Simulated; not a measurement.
**Structures of BeGe3: which is lowest?**

Plane-wave DFT with scalar-relativistic PAW potentials, cutoff 420 eV, Γ-centred meshes chosen by cell and gap, Gaussian smearing with energies taken to zero width. Every cell was relaxed (cell and atoms) in a run of its own, within the symmetry of its start. Functional: PBE.

Relaxed structures (starts from databases or built by putting these elements on another compound's sites):
A. Pm-3m, 4 atoms in the computed cell, a = 4.080 Å; sites (symmetry × multiplicity) Be m-3m × 1, Ge 4/mm.m × 3; start: built
B. Fm-3m, 4 atoms in the computed cell, a = 6.465 Å; sites (symmetry × multiplicity) Be m-3m × 4, Ge -43m × 8 + m-3m × 4; start: built

**Question.** Rank them by energy. Could pressure change the order?

**Answer.**
| structure | group | E − E(lowest) (meV/atom) | V (Å³/atom) | gap on mesh (eV) |
| --- | --- | --- | --- | --- |
| A | Pm-3m | 0.0 | 16.98 | 0.00 |
| B | Fm-3m | 26.8 | 16.89 | 0.00 |

A is lowest, 27 meV/atom under B. The two lowest differ in volume by under 3 %, too little for a first-order estimate of what pressure does to that pair (other pairs aren't weighed here); with rigid cells even 3 % in favour of the higher one would need about 8 GPa. Other structures may lie lower than all of these, and vibrations aren't counted.

Time and hardware: of two timed runs behind this (PBE cell relaxation; inputs of 4 atoms), the shorter took 40 s of wall time and the longer 54 s, on one thread of Intel Xeon Platinum 8259CL (Skylake/Cascade Lake). The hosts were shared, so the times are rough. The program was a development build.
